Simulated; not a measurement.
## BeH2 (Pm) at 2 levels of theory

One geometry, relaxed with PBE; plane waves with PAW potentials, scalar-relativistic. No spin polarisation. Gaps are the least over mesh and band path; pressure is positive in compression.

```xyz
18
Lattice="4.3148 0.0000 0.0008 0.0000 7.6200 0.0000 -0.0015 0.0000 4.3133" Properties=species:S:1:pos:R:3 pbc="T T T"
Be    0.0663    5.7149    4.2172
Be    0.0663    1.9051    4.2172
Be    3.1634    0.0000    1.3120
Be    0.8881    0.0000    2.8401
Be    1.4662    3.8100    1.1347
Be    2.9952    3.8100    3.4113
H     3.3217    6.4288    0.5530
H     1.1499    6.4513    3.6203
H     0.7101    5.0053    0.9748
H     3.7780    4.9741    3.1440
H     3.3217    1.1912    0.5530
H     1.1499    1.1687    3.6203
H     0.7101    2.6147    0.9748
H     3.7780    2.6459    3.1440
H     3.8197    0.0000    2.5533
H     1.7413    0.0000    1.6703
H     1.8251    3.8100    2.5578
H     2.7086    3.8100    0.4802
```

```json
{"level": "PBE", "cutoff (eV)": "420", "k mesh": "6×4×6", "gap (eV)": "5.86", "pressure (GPa)": "0.0"}
```

**Question.** What comes out on the same cell with LDA?

**Answer.**
```json
{"level": "LDA", "cutoff (eV)": "420", "k mesh": "6×4×6", "gap (eV)": "5.56", "pressure (GPa)": "-2.4"}
```

Another cell of BeH2 relaxed alike, in Cc, lies 22 meV/atom lower, so this cell isn't the stable form at this level.

The cell was found from a structure generator's guess, not taken from experiment.

Wall times, where recorded: PBE cell relaxation (2 runs, 12 to 18 atoms), 24 to 74 s each; LDA single point (18 atoms), 3.9 min; PBE single point (18 atoms), 4.1 min. They ran on one thread of Arm Neoverse V1 or Arm Neoverse V2. Launch command: `dft run input.yaml --threads 1 --pin off --max-ram 2560MiB --backend cpu --events-out ev --progress --plain --runs-dir out`. Each time covers all that its run computed. The hosts were shared with other jobs. The program was a development build.
